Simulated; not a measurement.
# SrTe (Fm-3m) at 4 levels of theory

One geometry, relaxed with PBE; plane waves with PAW potentials, scalar-relativistic unless the row names spin-orbit coupling. No spin polarisation but for the spin–orbit row. Gaps are the least over mesh and band path; pressure is positive in compression, and isn't given for hybrids.

```
CELL_PARAMETERS angstrom
0.00000 3.35925 3.35925
3.35925 0.00000 3.35925
3.35925 3.35925 0.00000
ATOMIC_POSITIONS crystal
Sr 0.00000 0.00000 0.00000
Te 0.50000 0.50000 0.50000
```

```json
{"level": "PBE", "cutoff (eV)": "420", "k mesh": "8×8×8", "gap (eV)": "1.78", "pressure (GPa)": "0.0"}
```

What comes out on the same cell with PBEsol, HSE06, PBE with spin-orbit coupling?

```csv
level,cutoff (eV),k mesh,gap (eV),pressure (GPa)
PBEsol,420,8×8×8,1.70,-1.6
HSE06,420,6×6×6,2.51,-
PBE with spin-orbit coupling,420,8×8×8,1.51,0.0
```

Spin-orbit coupling matters for the bands of heavy elements and enters only rows that name it.

The cell was reached from a generator's guess, though it ends in a space group that the part of the Crystallography Open Database at hand lists for this formula.

Timing: 6 of the runs behind this (inputs of 2 atoms) took 3.8 s to 4.3 min of wall time each (median 11 s), on one thread of Intel Xeon 6975P-C (Granite Rapids). The hosts were shared with other jobs. The program was a development build.
